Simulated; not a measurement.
Input

```yaml
crystal:
  lattice:
    - [5.4024708504, 0.0, 0.0]
    - [-2.7012354252, 4.6786769996, 0.0]
    - [0.0, 0.0, 3.2896811236]
  atoms:
    - { symbol: Sn, position: [1.0, 0.0, 0.0] }
    - { symbol: Sn, position: [0.3333333333, 0.6666666667, 0.5] }
    - { symbol: Sn, position: [0.6666666667, 0.3333333333, 0.5] }
hamiltonian:
  xc: lda
  pseudopotentials:
    kind: paw
    paw:
      Sn: "pseudopotentials/Sn.paw"
basis:
  ecutwfc: 420
  fft_grid_basis: typed
kpoints:
  mp_grid: { grid: [8, 8, 11], shift: [0, 0, 0] }
magnetization:
  spin_polarized: false
scf:
  occupations: { method: fermi_dirac, width: 0.1 }
  lower_state_search: "off"
output:
  stress: true
```

Output

```
Warning: the record states the generating functional pbe (its physics header spells it `PBE`), which answers neither for hamiltonian.xc's functional nor for the lda family's — results may be inconsistent (PPs are generated against a specific XC)
Engine: dft, aarch64-unknown-linux-gnu
Pseudopotentials: kind: paw
Pseudopotential: Sn, paw, valence charge 14, recommended cutoff 420 eV (normal) 
Functional definition: SPW92
  exchange = slater_x
  correlation = pw_c
Crystal: 3 atoms, lattice volume = 83.151 Å³
Basis set: ecut = 420 eV, 1637 PW (Γ)
Bands: 25, of which v1, the nominal top of the filled ones, is band 21 counted from 1 (20 counted from 0)
Symmetry: 24 space group operations
Space group: P6/mmm (ITA 191), of the structure as read, at distance tolerance 4.4e-5 Å
k-points: 60 of 704
Non-local potential: Sn, projectors of the file, l = 0: 2, l = 1: 2, l = 2: 2, l = 3: 2
PAW form: soft (Blöchl's): semilocal exchange-correlation on the pseudo side does not see the compensation charge
PAW frozen core: Sn, regenerated for the run's functional, and the local potential with it (the file was generated under x = pbe(κ = 0.804, μ = 0.2195149727645171), c = pbe(β = 0.06672455060314922))
PAW one-centre angular grid: Sn, 590 points (default); XC on 64 Gauss nodes
Initial density: superposition of atomic densities (neutral atoms: chi_scale 0, normalization atom), corrected by the library's trained network
Initial wavefunctions: pseudopotential atomic-orbital guess
Functional: x = slater, c = lda
SCF iter   1: F=—  HF=-17638.397644 eV  |F-HF|=—  |Δ(HF+E_count)|=         —  Δρ=6.73e-3  dr2=1.80e-2  ethr=1.77e-3  ⟨swp⟩=7.8  Hψ=15473  notcnv=0  defer=33
automatic band count: the SCF goes on with 29 bands, as 25 were too few: the levels above may hold too much charge
SCF iter   2: F=—  HF=-17638.389331 eV  |F-HF|=—  |Δ(HF+E_count)|=   8.31e-3  Δρ=3.64e-3  dr2=5.83e-3  ethr=4.30e-5  ⟨swp⟩=1.4  Hψ=2445  notcnv=0  defer=29
SCF iter   3: F=—  HF=-17638.387443 eV  |F-HF|=—  |Δ(HF+E_count)|=   1.89e-3  Δρ=5.63e-4  dr2=3.99e-4  ethr=1.39e-5  ⟨swp⟩=2.8  Hψ=3043  notcnv=0  defer=29
SCF iter   4: F=—  HF=-17638.387348 eV  |F-HF|=—  |Δ(HF+E_count)|=   9.44e-5  Δρ=4.27e-4  dr2=8.32e-5  ethr=9.49e-7  ⟨swp⟩=2.0  Hψ=2947  notcnv=0  defer=29
SCF iter   5: F=—  HF=-17638.387280 eV  |F-HF|=—  |Δ(HF+E_count)|=   6.81e-5  Δρ=6.01e-5  dr2=4.10e-6  ethr=1.98e-7  ⟨swp⟩=2.0  Hψ=2644  notcnv=0  defer=29
SCF iter   6: F=—  HF=-17638.387279 eV  |F-HF|=—  |Δ(HF+E_count)|=   6.46e-7  Δρ=3.65e-5  dr2=1.10e-6  ethr=9.76e-9  ⟨swp⟩=2.9  Hψ=2969  notcnv=0  defer=29
SCF iter   7: F=-17638.387279 eV  HF=-17638.387279 eV  |F-HF|=4.48e-8  |Δ(HF+E_count)|=   4.73e-7  Δρ=8.44e-6  dr2=4.85e-8  ethr=2.38e-10  ⟨swp⟩=3.0  Hψ=6610  notcnv=0
SCF 1 converged in 7 iterations: F = -17638.387279 eV  dr2 = 4.85e-8
SCF converged after 7 iterations
Free energy (F): -17638.387279 eV
Harris-Foulkes:  -17638.387279 eV  (|F-HF|=4.48e-8)
Internal energy: -17638.327110 eV  (E = F + TS)
E sigma→0 (E₀):  -17638.357195 eV
Entropy (-TS):   -0.060169 eV (-20.056 meV/atom)
Fermi energy:    10.193211 eV
--- Per-component energies (eV) ---
  E_band       = -265.412884
  E_kinetic    = 561.041666
  E_local      = -2540.865711  (includes V_loc(G=0)·N_el)
  E_nonlocal   = -85.191035
  E_hartree    = 1576.480058
  E_xc         = -1137.999116
  E_vxc        = -296.565039  (∫ρ·V_xc dr)
  E_paw        = -11979.278810  (= ΣΔE_a)
  E_vpaw       = -1056.805005  (= ΣTr[D̂ρ^β])
  E_aug_tail   = -0.000001  (compensation charges beyond the density's cutoff)
  E_ewald      = -4033.788855
  E_core_change = 1.274695  (= ΣΔE_core)
  E_smearing   = -0.060169  (= −TS)
  E_closure    = -0.000000  (closes the sum)
  Σ components = -17638.387279   (vs F -17638.387279, Δ=0.00e0)
--- Stress (GPa, compression-positive) ---
       -2.594013      -0.000000       0.000000
        0.000000      -2.594013       0.000000
        0.000000       0.000000      -4.952881
  P = ⅓ Tr σ = -3.3803 GPa (-33.803 kbar)
```

The run behind this (3 atoms in its input) needed 3.8 s (wall time) on 2 threads of Arm Neoverse V2. The host was shared with other jobs. The program was a development build.
